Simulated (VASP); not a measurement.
# TiSe: single point with PBE+U

TiSe:

```
CELL_PARAMETERS angstrom
0.00000 3.10300 3.10300
3.10300 0.00000 3.10300
3.10300 3.10300 0.00000
ATOMIC_POSITIONS crystal
Ti 0.00000 0.00000 0.00000
Se 0.25000 0.25000 0.25000
```

The cell comes from a database or a generator and needn't be the stable form of this composition.

- Program: VASP 6.6.1
- Task: single point
- Functional: PBE
- Potentials or basis: VASP PAW PBE potentials, release 64 (Ti_sv, Se)
- Cutoff: 520 eV
- k mesh: 5 × 5 × 5
- Occupations: gaussian, width 0.05 eV
- Spin: collinear spin, zero start
- Starting moments: [0.0, 0.0] μB
- Hubbard terms: Ti d U = 8 eV
- Further INCAR settings: ALGO = Normal; EDIFF = 1e-06

```json
{
 "Pressure": "-7.1 GPa",
 "Band gap on the k mesh": "none (metal or under the smearing width)",
 "Net moment": "0.00 μB per cell",
 "Valence electrons inside the program's atomic spheres": "Ti 9.85; Se 3.88"
}
```

Levels at points of the mesh, in eV from the Fermi level:
Spin up:
| k point | band 5 | band 6 | band 7 | band 8 | band 9 | band 10 | band 11 | band 12 | band 13 |
| --- | --- | --- | --- | --- | --- | --- | --- | --- | --- |
| (0.00, 0.00, 0.00) | -14.59 | -4.24 | -4.24 | -4.24 | -0.65 | 1.13 | 1.13 | 1.75 | 1.75 |
Spin down:
| k point | band 5 | band 6 | band 7 | band 8 | band 9 | band 10 | band 11 | band 12 | band 13 |
| --- | --- | --- | --- | --- | --- | --- | --- | --- | --- |
| (0.00, 0.00, 0.00) | -14.59 | -4.24 | -4.24 | -4.24 | -0.65 | 1.13 | 1.13 | 1.75 | 1.75 |

Eigenvalues of the final occupation matrices:
```csv
site,spin,trace,eigenvalues
site 1 d,1,0.82,0.03 0.03 0.26 0.26 0.26
site 1 d,2,0.82,0.03 0.03 0.26 0.26 0.26
```

It took 40 s on 1 thread of AMD EPYC 7R13 Processor (Zen 3) (shared host), peak memory 0.21 GiB.
